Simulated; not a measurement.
## Al₃GaAs₄ and its competing phases

Computed with an electronic-structure code, DFT PBE, scalar-relativistic, plane waves, PAW. Settings: cutoff 420 eV, Γ-centred meshes spaced at most about 0.3 Å⁻¹ (2π included), Gaussian smearing. No spin polarisation.

Energies over the elements count from the elements' standard structures at the same level, with no fitted energy shifts.

All energies are static (0 K, no zero-point motion). The reference form of As is held partly by dispersion forces, which this level lacks.

The competitors are the elements and 5 reference phases of this chemical system (from databases or known types: Al3Ga, AlAs, AlGaAs2, Ga3As, GaAs), relaxed at the same level; other known phases may be missing.

The candidate was reached from: Al and Ga ordered on zinc blende sites.

```cif
data_structure
_symmetry_space_group_name_H-M 'P-4m2'
_symmetry_Int_Tables_number 115
_cell_length_a 4.0555
_cell_length_b 4.0555
_cell_length_c 11.4558
_cell_angle_alpha 90.000
_cell_angle_beta 90.000
_cell_angle_gamma 90.000
_cell_volume 188.41
loop_
_atom_site_label
_atom_site_type_symbol
_atom_site_symmetry_multiplicity
_atom_site_Wyckoff_symbol
_atom_site_fract_x
_atom_site_fract_y
_atom_site_fract_z
_atom_site_occupancy
Al1 Al 2 e 0.00000 0.00000 0.74976 1
Al2 Al 1 c 0.50000 0.50000 0.50000 1
Ga1 Ga 1 b 0.50000 0.50000 0.00000 1
As1 As 2 g 0.50000 0.00000 0.87413 1
As2 As 2 g 0.50000 0.00000 0.37510 1
```

The lowest competing mixture at this composition:

| phase | space group | source | share of atoms | ΔE_f (eV/atom) |
| --- | --- | --- | --- | --- |
| AlAs | F-43m (No. 216) | COD | 0.7500 | -0.487 |
| GaAs | F-43m (No. 216) | COD | 0.2500 | -0.352 |

Task: What are the hull's energy here, the candidate's formation energy and its margin?

Result: The hull lies at -0.453 eV/atom, the weighted sum of the last column. The candidate has -0.452 eV/atom, which is level with it within the noise. The candidate matches no cell in the subsets of the Crystallography Open Database and the Materials Project at hand.
